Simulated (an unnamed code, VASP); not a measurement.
# HfO2: VASP beside the unnamed code

```xyz
12
Lattice="5.2464 0.0000 0.0000 0.0000 5.0302 0.0000 0.0000 0.0000 5.0593" Properties=species:S:1:pos:R:3 pbc="T T T"
Hf    5.0759    3.6870    3.8016
Hf    0.1705    1.3432    1.2720
Hf    2.4527    1.3432    3.8016
Hf    2.7937    3.6870    1.2720
O     3.3208    4.6781    4.5083
O     1.9256    0.3522    1.9787
O     0.6976    0.3522    4.5083
O     4.5488    4.6781    1.9787
O     4.0284    2.3194    0.0075
O     1.2180    2.7108    2.5371
O     1.4052    2.7108    0.0075
O     3.8412    2.3194    2.5371
```

Alike in both runs: functional r2SCAN; k mesh 4 × 4 × 4; no spin polarisation.

The unnamed code relaxed the structure, and its values are those at the end. VASP's run is a single point on that final structure, the one shown.

|  | VASP | unnamed code |
| --- | --- | --- |
| version | VASP 6.6.1 | unnamed code |
| potentials or method | VASP PAW PBE potentials, release 64 (Hf_pv, O) | scalar-relativistic, plane waves, PAW |
| plane-wave cutoff (eV) | 520 | 600 |
| occupations | gaussian, width 0.01 eV | fixed |
| valence electrons in the cell | 88 | 152 |

|  | VASP | unnamed code | unnamed code less VASP |
| --- | --- | --- | --- |
| gap on the k mesh at the Fermi level (eV) | 4.94 | 4.99 | +0.048 |
| least direct gap on the mesh (eV) | 5.14 | 5.18 | +0.039 |
| pressure (GPa) | -3.5 | 0.0 | +3.51 |
| rms of the force components (eV/Å) | 0.030 | 0.000 | -0.0300 |

One of these differences is far larger than is usual between the two programs; its cause wasn't traced. The two sets of potentials don't hold the same shells in valence.

Caveats: the PAW data sets were made with another functional, which shifts forces and pressure a little (VASP); spin-orbit coupling is left out, which moves the levels of the heavy elements. r2SCAN opens gaps a little over a GGA but as a rule still falls short of measured ones. A k mesh can miss the band edges.

How long it took:

|  | VASP | unnamed code |
| --- | --- | --- |
| wall time | not given | 103 s |
| run on | 1 core | 6 threads |
| processor | Intel Xeon Platinum 8375C (Ice Lake) | Intel Xeon Platinum 8488C (Sapphire Rapids) |
| launch command | `mpirun -np 1 vasp_std > vasp.out` | `dft run input.yaml --threads 6 --pin off --max-ram 16384MiB --backend cpu --events-out ev --progress --plain --runs-dir out` |

Each run was timed once on a shared host, so it is rough. The unnamed code's time covers its whole relaxation, of 7 steps. The unnamed code was a development build. These times show the scale of the cost.
